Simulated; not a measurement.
# 5 guesses for TiSn2Te3 and where they end

Level of theory: DFT PBE, scalar-relativistic, plane waves, PAW. Settings: cutoff 420 eV, Γ-centred meshes spaced at most about 0.3 Å⁻¹, and about 0.25 Å⁻¹ or finer for metals (2π included), Gaussian smearing. Collinear spin in cells that started with moments and kept them past the coarse steps, no spin elsewhere.

Each guess was relaxed in cell and atoms at zero pressure, within the symmetry of its start. Temperature and zero-point effects are left out. Coordination counts Te atoms around Sn and Ti (those within 1.25 times the shortest such distance or 1.15 times the sum of covalent radii; the shortest distance is added where it is long for a bond; a slash parts the counts of unlike sites).

```csv
guess,made from,start group,V start (Å³/atom),end group,V end (Å³/atom),coordination at the end,gap on mesh (eV),largest moment (μB),E over the lowest end (meV/atom)
1,RbAu3Se2 type,P-3m1,30.7,P6/mmm,32.1,"Ti 12 from 4.2 Å, Sn 6 from 3.4 Å",0,2.1,624
2,random cell,P4mm,30.7,P4mm,36.9,"Ti 5, Sn 3",0,-,0
3,EuB2Rh3 type,P6/mmm,26.8,?,?,?,?,?,?
4,random cell,P6/mmm,33.2,P6/mmm,27.8,"Ti 2, Sn 2",0,1.6,225
5,random cell,P-6m2,32.7,P-6m2,27.6,"Ti 6, Sn 3/5",0,0.8,91
```

Guess 3 as it starts:

```cif
data_structure
_symmetry_space_group_name_H-M 'P6/mmm'
_symmetry_Int_Tables_number 191
_cell_length_a 7.0810
_cell_length_b 7.0810
_cell_length_c 3.7060
_cell_angle_alpha 90.000
_cell_angle_beta 90.000
_cell_angle_gamma 120.000
_cell_volume 160.93
loop_
_atom_site_label
_atom_site_type_symbol
_atom_site_symmetry_multiplicity
_atom_site_Wyckoff_symbol
_atom_site_fract_x
_atom_site_fract_y
_atom_site_fract_z
_atom_site_occupancy
Ti1 Ti 1 a 0.00000 0.00000 0.00000 1
Sn1 Sn 2 c 0.33333 0.66667 0.00000 1
Te1 Te 3 g 0.50000 0.00000 0.50000 1
```

Question: Predict the end of this guess and its energy over the lowest end.

Answer: It ends in space group P6/mmm (No. 191), with a = 7.923 Å, c = 4.044 Å, 36.6 Å³/atom and no gap, with moments up to 2.5 μB. It lies 0.61 eV/atom over the lowest end, above guess 4 and below guess 1. Counting Te atoms around Sn and Ti, this end has Ti 12 from 4.4 Å, Sn 6 and the lowest (guess 2) has Ti 5, Sn 3.

```yaml
crystal:
  lattice:
    - [7.92293, 0.00000, 0.00000]
    - [-3.96147, 6.86146, 0.00000]
    - [0.00000, 0.00000, 4.04381]
  atoms:
    - { symbol: Ti, position: [0.00000, 0.00000, 0.00000] }
    - { symbol: Sn, position: [0.33333, 0.66667, 0.00000] }
    - { symbol: Sn, position: [0.66667, 0.33333, 0.00000] }
    - { symbol: Te, position: [0.50000, 0.00000, 0.50000] }
    - { symbol: Te, position: [0.50000, 0.50000, 0.50000] }
    - { symbol: Te, position: [0.00000, 0.50000, 0.50000] }
```

Formation energies are uncorrected and refer to the elements' standard structures at the same level. The references include grey tin.

Question: Is the lowest end bound against the elements?

Answer: Yes: its formation energy is −0.04 eV/atom. It lies below the elements, which doesn't yet make it stable against other compounds or structures.

The k mesh leaves some 4 meV/atom of noise in the energy of each metallic cell. Spin–orbit coupling, which can matter for Te, is left out. The reference form of Te is held partly by dispersion forces, which this level lacks. Another magnetic order may lie lower. Cells relaxed within their symmetry can be saddle points. A lower structure may well exist outside this small set. Some types were kept out of the candidates beforehand, so the set may lack a known form.

Timing: 5 of the runs behind this (PBE cell relaxation; inputs of 6 atoms) took 2.3 to 5.9 min of wall time each (median 2.9 min), on one thread of AMD EPYC 9R45 (Zen 5). Launch command: `dft run input.yaml --threads 1 --pin off --max-ram 2560MiB --backend cpu --events-out ev --progress --plain --runs-dir out`. The hosts were shared, so the times are rough. The program was a development build.
